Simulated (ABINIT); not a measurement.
# AgPd (P4/mmm) in ABINIT: reference runs

How does AgPd come out in PBE? The cell is run as given.

Everything below comes from runs of ABINIT 10.8.3 (patched build). Logs are shortened: lines on timing, memory, paths and dates and some standing lists are left out, and cuts for length are marked. The log counts tension as positive stress, the text compression.

## (1) The crystal as given

Symmetry: P4/mmm, No. 123, tetragonal system. Conventional cell: a = 2.843 Å, b = 2.843 Å, c = 4.075 Å, α = 90.00°, β = 90.00°, γ = 90.00°. Ag (site symmetry 4/mmm) is surrounded by 4 Ag at 2.84 Å and 8 Pd at 2.86 Å. Pd (site symmetry 4/mmm) has 4 Pd at 2.84 Å and 8 Ag at 2.86 Å as nearest neighbours.

The cell was built by a generator and needn't be a form met in nature.

## (2) Single point, PBE

Input file run.abi:

```
# Pseudopotentials
pp_dirpath "./"
pseudos "Ag.GGA_PBE-JTH.xml, Pd.GGA_PBE-JTH.xml"

# Structure
structure "poscar:POSCAR"
natom 2

# Plane-wave basis
ecut 22.0
pawecutdg 44.0
pawxcdev 0

# k points
kptopt 1
ngkpt 9 9 7
nshiftk 1
shiftk 0.0 0.0 0.0

# Exchange and correlation
ixc 11

# Bands and occupations
nband 19
occopt 3
tsmear 0.00183747

# SCF cycle
nstep 100
tolvrs 1.0e-9

# Output
iomode 3
prtwf 0
prtden 0
prteig 0
prtebands 0
enunit 1
```

Input file POSCAR:

```
AgPd
1.0
    2.8425600000      0.0000000000      0.0000000000
    0.0000000000      2.8425600000      0.0000000000
    0.0000000000      0.0000000000      4.0745300000
Ag Pd
1 1
Direct
    0.5000000000      0.5000000000      0.5000000000  Ag
    0.0000000000      0.0000000000      0.0000000000  Pd
```

Potentials or basis: JTH PAW PBE v2.0.

Command:

```console
> abinit run.abi > log 2>&1
```

run.abo:

```text
.Version 10.8.3 of ABINIT
 Symmetries : space group P4/m m m (#123); Bravais tP (primitive tetrag.)
================================================================================
 Values of the parameters that define the memory need of the present run
     intxc =       0    ionmov =       0      iscf =      17    lmnmax =      18
     lnmax =       6     mgfft =      36  mpssoang =       3    mqgrid =    3001
     natom =       2  nloc_mem =       2    nspden =       1   nspinor =       1
    nsppol =       1      nsym =      16    n1xccc =       1    ntypat =       2
    occopt =       3   xclevel =       2
       mpw =        1117          nfft =       20736          nkpt =          60
 PAW method is used; the additional fine FFT grid is defined by:
   mgfftf=        48    nfftf =     62208
================================================================================
================================================================================

--------------------------------------------------------------------------------
------------- Echo of variables that govern the present computation ------------
--------------------------------------------------------------------------------
 -outvars: echo values of preprocessed input variables --------
            acell      1.0000000000E+00  1.0000000000E+00  1.0000000000E+00 Bohr
              amu      1.07868200E+02  1.06420000E+02
             ecut      2.20000000E+01 Hartree
           enunit           1
                       outvar_i_n : Printing only first  50 k-points.
              ixc          11
                       outvar_i_n : Printing only first  50 k-points.
         kptrlatt        9    0    0      0    9    0      0    0    7
          kptrlen      4.83449391E+01
            natom           2
            nband          19
            ngfft          24      24      36
          ngfftdg          36      36      48
             nkpt          60
            nstep         100
             nsym          16
           ntypat           2
                       prtocc : prtvol=0, do not print more k-points.
           occopt           3
        pawecutdg      4.40000000E+01 Hartree
         pawxcdev           0
           prtden           0
        prtebands           0
           prteig           0
            prtwf           0
            rprim      5.3716598965E+00  0.0000000000E+00  0.0000000000E+00
                       0.0000000000E+00  5.3716598965E+00  0.0000000000E+00
                       0.0000000000E+00  0.0000000000E+00  7.6997457918E+00
          spgroup         123
           tolvrs      1.00000000E-09
           tsmear      1.83747000E-03 Hartree
            typat      1  2
           useylm           1
                       outvars : Printing only first  50 k-points.
           xangst      1.4212800000E+00  1.4212800000E+00  2.0372650000E+00
                       0.0000000000E+00  0.0000000000E+00  0.0000000000E+00
            xcart      2.6858299482E+00  2.6858299482E+00  3.8498728959E+00
                       0.0000000000E+00  0.0000000000E+00  0.0000000000E+00
             xred      5.0000000000E-01  5.0000000000E-01  5.0000000000E-01
                       0.0000000000E+00  0.0000000000E+00  0.0000000000E+00
            znucl       47.00000   46.00000

================================================================================

 chkinp: Checking input parameters for consistency.

================================================================================
== DATASET  1 ==================================================================

--- !DatasetInfo
iteration_state: {dtset: 1, }
dimensions: {natom: 2, nkpt: 60, mband: 19, nsppol: 1, nspinor: 1, nspden: 1, mpw: 1117, }
cutoff_energies: {ecut:  22.0, pawecutdg:  44.0, }
electrons: {nelect:   2.90000000E+01, charge:   0.00000000E+00, occopt:   3.00000000E+00, tsmear:   1.83747000E-03, }
meta: {optdriver: 0, ionmov: 0, optcell: 0, iscf: 17, paral_kgb: 0, }
...

 Exchange-correlation functional for the present dataset will be:
  GGA: Perdew-Burke-Ernzerhof functional - ixc=11
  J.P.Perdew, K.Burke, M.Ernzerhof, PRL 77, 3865 (1996)

 Real(R)+Recip(G) space primitive vectors, cartesian coordinates (Bohr,Bohr^-1):
 R(1)=  5.3716599  0.0000000  0.0000000  G(1)=  0.1861622  0.0000000  0.0000000
 R(2)=  0.0000000  5.3716599  0.0000000  G(2)=  0.0000000  0.1861622  0.0000000
 R(3)=  0.0000000  0.0000000  7.6997458  G(3)=  0.0000000  0.0000000  0.1298744
 Unit cell volume ucvol=  2.2217409E+02 bohr^3
 Angles (23,13,12)=  9.00000000E+01  9.00000000E+01  9.00000000E+01 degrees

 Coarse grid specifications (used for wave-functions):

 getcut: wavevector=  0.0000  0.0000  0.0000  ngfft=  24  24  36
         ecut(hartree)=     22.000   => boxcut(ratio)=   2.11605

 Fine grid specifications (used for densities):

 getcut: wavevector=  0.0000  0.0000  0.0000  ngfft=  36  36  48
[... 50 lines left out ...]
 ETOT 20  -167.04346698012    -3.795E-10 3.252E-05 2.243E-08
 ETOT 21  -167.04346698013    -9.805E-12 1.382E-05 4.429E-09
 ETOT 22  -167.04346698013    -1.620E-12 1.218E-05 1.645E-10

 At SCF step   22       nres2   =  1.64E-10 < tolvrs=  1.00E-09 =>converged.

 Cartesian components of stress tensor (hartree/bohr^3)
  sigma(1 1)=  9.12030858E-06  sigma(3 2)=  0.00000000E+00
  sigma(2 2)=  9.12030858E-06  sigma(3 1)=  0.00000000E+00
  sigma(3 3)= -1.60562466E-05  sigma(2 1)=  0.00000000E+00

--- !ResultsGS
iteration_state: {dtset: 1, }
comment   : Summary of ground state results
lattice_vectors:
- [  5.3716599,   0.0000000,   0.0000000, ]
- [  0.0000000,   5.3716599,   0.0000000, ]
- [  0.0000000,   0.0000000,   7.6997458, ]
lattice_lengths: [   5.37166,    5.37166,    7.69975, ]
lattice_angles: [ 90.000,  90.000,  90.000, ] # degrees, (23, 13, 12)
lattice_volume:   2.2217409E+02
convergence: {deltae: -1.620E-12, res2:  1.645E-10, residm:  1.218E-05, diffor: null, }
etotal    :  -1.67043467E+02
entropy   :   0.00000000E+00
fermie    :   2.48971964E-01
cartesian_stress_tensor: # hartree/bohr^3
- [  9.12030858E-06,   0.00000000E+00,   0.00000000E+00, ]
- [  0.00000000E+00,   9.12030858E-06,   0.00000000E+00, ]
- [  0.00000000E+00,   0.00000000E+00,  -1.60562466E-05, ]
pressure_GPa:  -2.1422E-02
xred      :
- [  5.0000E-01,   5.0000E-01,   5.0000E-01, Ag]
- [  0.0000E+00,   0.0000E+00,   0.0000E+00, Pd]
cartesian_forces: # hartree/bohr
- [ -0.00000000E+00,  -0.00000000E+00,  -0.00000000E+00, ]
- [ -0.00000000E+00,  -0.00000000E+00,  -0.00000000E+00, ]
force_length_stats: {min:   0.00000000E+00, max:   0.00000000E+00, mean:   0.00000000E+00, }
...

 Integrated electronic density in atomic spheres:
 ------------------------------------------------
 Atom  Sphere_radius  Integrated_density
    1        2.51516          9.81292589
    2        2.51165         16.83200077

================================================================================

 ----iterations are completed or convergence reached----

 Mean square residual over all n,k,spin=   36.018E-09; max=  12.179E-06
 reduced coordinates (array xred) for    2 atoms
       0.500000000000      0.500000000000      0.500000000000
       0.000000000000      0.000000000000      0.000000000000
 rms dE/dt=  0.0000E+00; max dE/dt=  0.0000E+00; dE/dt below (all hartree)
    1       0.000000000000      0.000000000000      0.000000000000
    2       0.000000000000      0.000000000000      0.000000000000

 cartesian coordinates (angstrom) at end:
    1      1.42128000000000     1.42128000000000     2.03726500000000
    2      0.00000000000000     0.00000000000000     0.00000000000000

 cartesian forces (hartree/bohr) at end:
    1     -0.00000000000000    -0.00000000000000    -0.00000000000000
    2     -0.00000000000000    -0.00000000000000    -0.00000000000000
 frms,max,avg= 0.0000000E+00 0.0000000E+00   0.000E+00  0.000E+00  0.000E+00 h/b

 cartesian forces (eV/Angstrom) at end:
    1     -0.00000000000000    -0.00000000000000    -0.00000000000000
    2     -0.00000000000000    -0.00000000000000    -0.00000000000000
 frms,max,avg= 0.0000000E+00 0.0000000E+00   0.000E+00  0.000E+00  0.000E+00 e/A
 length scales=  1.000000000000  1.000000000000  1.000000000000 bohr
              =  0.529177210544  0.529177210544  0.529177210544 angstroms
 Fermi (or HOMO) energy (eV) =   6.77487   Average Vxc (eV)= -12.21597
 Eigenvalues (   eV  ) for nkpt=  60  k points:
 kpt#   1, nband= 19, wtk=  0.00176, kpt=  0.0000  0.0000  0.0000 (reduced coord)
 -76.82649  -42.52898  -42.51553  -42.51553   -0.21962    1.24923    1.25476    3.03734
   3.03734    3.73362    3.85251    4.81546    6.29805    6.29805    6.40254    9.35284
  15.18259   18.96591   18.96591
 prteigrs : prtvol=0 or 1, do not print more k-points.

--- !EnergyTerms
iteration_state     : {dtset: 1, }
comment             : Components of total free energy in Hartree
kinetic             :  2.33326288994363E+01
hartree             :  2.49762994913889E+01
xc                  : -1.64976344796240E+01
Ewald energy        : -1.29902218682592E+02
psp_core            :  1.12221849795349E+01
local_psp           : -7.58068194347875E+01
PAW spherical_terms : -4.36755154580609E+00
internal            : -1.67043110772449E+02
'-kT*entropy'       : -3.63718562918109E-04
total_energy        : -1.67043474491012E+02
total_energy_eV     : -4.54548450424560E+03
...

--- !EnergyTermsDC
iteration_state     : {dtset: 1, }
comment             : '"Double-counting" decomposition of free energy'
band_energy         : -1.21610627071542E+01
Ewald energy        : -1.29902218682592E+02
psp_core            :  1.12221849795349E+01
xc_dc               : -3.27194162712711E+01
PAW spherical_terms : -3.48259058008911E+00
internal            : -1.67043103261571E+02
'-kT*entropy'       : -3.63718562918109E-04
total_energy_dc     : -1.67043466980134E+02
total_energy_dc_eV  : -4.54548429986421E+03
...

--- !EnergyTermsWithPAWCore
iteration_state     : {dtset: 1, }
comment             : 'Components of total free energy, including PAW core contributions'
Total energy        : -1.03621643880507E+04
Total energy DC     : -1.03621643805398E+04
Total energy (eV)   : -2.81968857507597E+05
Total energy DC (eV): -2.81968857303216E+05
...

 Cartesian components of stress tensor (hartree/bohr^3)
  sigma(1 1)=  9.12030858E-06  sigma(3 2)=  0.00000000E+00
  sigma(2 2)=  9.12030858E-06  sigma(3 1)=  0.00000000E+00
  sigma(3 3)= -1.60562466E-05  sigma(2 1)=  0.00000000E+00

-Cartesian components of stress tensor (GPa)         [Pressure= -2.1422E-02 GPa]
- sigma(1 1)=  2.68328742E-01  sigma(3 2)=  0.00000000E+00
- sigma(2 2)=  2.68328742E-01  sigma(3 1)=  0.00000000E+00
- sigma(3 3)= -4.72391083E-01  sigma(2 1)=  0.00000000E+00

== END DATASET(S) ==============================================================
================================================================================

 -outvars: echo values of variables after computation  --------
            acell      1.0000000000E+00  1.0000000000E+00  1.0000000000E+00 Bohr
           etotal     -1.6704346698E+02
            fcart     -0.0000000000E+00 -0.0000000000E+00 -0.0000000000E+00
                      -0.0000000000E+00 -0.0000000000E+00 -0.0000000000E+00
            rprim      5.3716598965E+00  0.0000000000E+00  0.0000000000E+00
                       0.0000000000E+00  5.3716598965E+00  0.0000000000E+00
                       0.0000000000E+00  0.0000000000E+00  7.6997457918E+00
           strten      9.1203085767E-06  9.1203085767E-06 -1.6056246575E-05
                       0.0000000000E+00  0.0000000000E+00  0.0000000000E+00
           xangst      1.4212800000E+00  1.4212800000E+00  2.0372650000E+00
                       0.0000000000E+00  0.0000000000E+00  0.0000000000E+00
             xred      5.0000000000E-01  5.0000000000E-01  5.0000000000E-01
                       0.0000000000E+00  0.0000000000E+00  0.0000000000E+00
 Calculation completed.
```

Run time: 71 s. Hardware: 1 thread of Arm Neoverse V1, shared host; peak memory 0.15 GiB.

What came out:

* Free energy: -4545.4843 eV
* Pressure: 0.0 GPa
* Band gap on the k mesh: none (metal or under the smearing width)
* Valence electrons inside the program's atomic spheres: Ag 9.81; Pd 16.83

Stress tensor (GPa, compression positive):
```
-0.27  0.00  0.00
 0.00 -0.27  0.00
 0.00  0.00  0.47
```
